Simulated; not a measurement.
Method: DFT PBE, scalar-relativistic, plane waves, PAW. Settings: cutoff 420 eV, Γ-centred meshes spaced at most about 0.3 Å⁻¹, and about 0.25 Å⁻¹ or finer for metals (2π included), Gaussian smearing. No spin polarisation.

Temperature and zero-point effects are left out.

Two forms of Si3N2 were relaxed alike.

A.

```
Si N
1.0
     2.63702    1.52249    2.76751
    -2.63702    1.52249    2.76751
     0.00000   -3.04497    2.76751
Si N
3 2
Direct
  0.50000 0.17307 0.82693
  0.82693 0.50000 0.17307
  0.17307 0.82693 0.50000
  0.16678 0.16678 0.16678
  0.83322 0.83322 0.83322
```

B.

```
Si N
1.0
     2.86035    0.00000    0.00000
    -1.43017    2.47713    0.00000
     0.00000    0.00000    9.43982
Si N
3 2
Direct
  0.00000 0.00000 0.00000
  0.33333 0.66667 0.76608
  0.66667 0.33333 0.23392
  0.33333 0.66667 0.29756
  0.66667 0.33333 0.70244
```

Question: Which would you expect to be lower, and how large is the difference?

Answer: B is lower, by 0.38 eV/atom. A has space group R32 (No. 155), 13.3 Å³/atom and no gap on its mesh; B has space group P-3m1 (No. 164), 13.4 Å³/atom and no gap. Counting N atoms around Si (those within 1.25 times the shortest such distance or 1.15 times the sum of covalent radii; the shortest distance is added where it is long for a bond; a slash parts the counts of unlike sites), A has Si 2 and B has Si 3/6 from 3.3 Å. In A, Si is surrounded by 2 N at 1.78 Å; around N lie 3 Si at 1.78 Å. In B, Si on a site of symmetry -3m is surrounded by 12 Si at 2.76–2.86 Å; Si on a site of symmetry 3m is surrounded by 3 N at 1.76 Å and 9 Si at 2.76–2.86 Å; N is surrounded by 3 Si at 1.76 Å. Both come from invented guesses.

Weakly bound directions are ill-defined at this level, which has no dispersion term (P-3m1), and this can change margins and order among such cells. Cells relaxed within their symmetry can be saddle points.
